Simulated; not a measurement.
# CeTe2 (UAs2 type): a single-point run

Aim: a sound single-point run of CeTe2 (UAs2 type). The structure is shown as the input types it.

Method: DFT PBE, scalar-relativistic, plane waves, PAW.

1 further run of the same task is left out (for a known fault of the program).

## Step 1: Starting point

The structure is tetragonal, space group P4/nmm (No. 129). Conventional cell: a = 3.629 Å, b = 3.629 Å, c = 7.126 Å, α = 90.00°, β = 90.00°, γ = 90.00°. Ce (site symmetry 4mm) is surrounded by 9 Te at 2.61 to 2.66 Å. Te (site symmetry 4mm) has 5 Ce at 2.61 to 2.66 Å as nearest neighbours. Te (site symmetry -4m2) has 4 Te at 2.57 Å and 4 Ce at 2.63 Å as nearest neighbours.

Coordinates:

```
CELL_PARAMETERS angstrom
3.62939 0.00000 0.00000
0.00000 3.62939 0.00000
0.00000 0.00000 7.12629
ATOMIC_POSITIONS crystal
Ce 0.50000 0.00000 0.26781
Ce 0.00000 0.50000 0.73219
Te 0.50000 0.00000 0.63455
Te 0.00000 0.50000 0.36545
Te 0.00000 0.00000 0.00000
Te 0.50000 0.50000 0.00000
```

## Step 2: The calculation

input.yaml

```yaml
crystal:
  lattice:
    - [3.62938519, 0.0, 0.0]
    - [0.0, 3.62938519, 0.0]
    - [0.0, 0.0, 7.12629008]
  atoms:
    - { symbol: Ce, position: [0.5, 0.0, 0.2678110703] }
    - { symbol: Ce, position: [0.0, 0.5, 0.7321889297] }
    - { symbol: Te, position: [0.5, 0.0, 0.6345535238] }
    - { symbol: Te, position: [0.0, 0.5, 0.3654464762] }
    - { symbol: Te, position: [0.0, 0.0, 0.0] }
    - { symbol: Te, position: [0.5, 0.5, 0.0] }
basis:
  ecutwfc: 420
  ecutrho_ratio: 4
kpoints:
  mp_grid: { grid: [6, 6, 4] }
hamiltonian:
  xc: pbe
scf:
  occupations: { method: gaussian, width: 0.05 }
  max_iter: 50
output:
  forces: true
  stress: true
```

Run with:

```sh
$ dft run input.yaml --threads 4 --pin off --max-ram 8192MiB --backend cpu --events-out ev --progress --plain --runs-dir out
```

**Question.** How will this run end, and is anything wrong with its input?

The program finished normally. It gives a pressure of 152 GPa and a largest force of 3.5 eV/Å, which is large; a structure far from rest gives such values too, whatever the setting.

The structure was scaled down until the atoms press into each other. The shortest distance in the input is 2.57 Å, between atoms 5 (Te) and 6 (Te).

The cure: restore the intended size.

One of the runs behind this, the PBE single point (6 atoms in its input), took 46 s (wall time) on 4 threads of Arm Neoverse V1, with a peak memory of 1.3 GiB. The host was shared, and the program was a development build.
